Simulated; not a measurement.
# SnS2: levels along high-symmetry lines

```
CELL_PARAMETERS angstrom
0.00000 3.24830 3.24830
3.24830 0.00000 3.24830
3.24830 3.24830 0.00000
ATOMIC_POSITIONS crystal
Sn 0.00000 0.00000 0.00000
S 0.25000 0.25000 0.25000
S 0.75000 0.75000 0.75000
```

Atoms are numbered in the order listed.

Conventional cell: a = 6.497 Å, b = 6.497 Å, c = 6.497 Å, α = 90.00°, β = 90.00°, γ = 90.00°. Sn (atom 1) has 8 S at 2.81 Å as nearest neighbours. S (atom 2) is surrounded by 4 Sn at 2.81 Å.

The structure comes from a relaxation in the same program, started in the fluorite type, and has space group Fm-3m. Whether it is a known phase or the ground state wasn't checked.

Spin–orbit coupling is left out, though it moves levels of the heavy atoms by tenths of an eV or more.

Level of theory: DFT, PBE, all-electron LAPW, scalar-relativistic.

Sampling and basis: a Γ-centred 10×10×10 k mesh, Fermi–Dirac smearing of 0.05 eV, basis error target 1 meV/atom, no spin polarisation.

Points in fractions of the reciprocal vectors of this cell: Γ (0, 0, 0), X (0.5, 0, 0.5), U (0.625, 0.25, 0.625), K (0.375, 0.375, 0.75), L (0.5, 0.5, 0.5), W (0.5, 0.25, 0.75). The path joins them by straight lines in the order Γ–X–U–K–Γ–L–W–X; legs that retrace an earlier one aren't tabulated. Energies are in eV from the Fermi level.

(1) List the levels at W between -20 and 2 eV.

(2) List the levels at L between -20 and 2 eV.

(3) List the levels at Γ between -20 and 2 eV.

(4) What is the band gap?

Results:

(1) -12.09 (×2), -7.91, -5.10, -2.83 (×2), 0.15, 0.21, 0.23.

(2) -12.43, -12.29, -6.30, -3.24 (×2), -2.92, -2.13 (×2), 1.38.

(3) -13.99, -10.78, -3.12, -2.90 (×3), -1.48 (×3).

(4) none: bands cross the Fermi level, a metal.

Cost: the run behind this (3 atoms in its input) took 23 s on one thread (processor not recorded). Launch command: `dft run input.yaml --threads 1 --pin off --max-ram 3072MiB --backend cpu --events-out ev --progress --plain --runs-dir out`. The program was a development build.
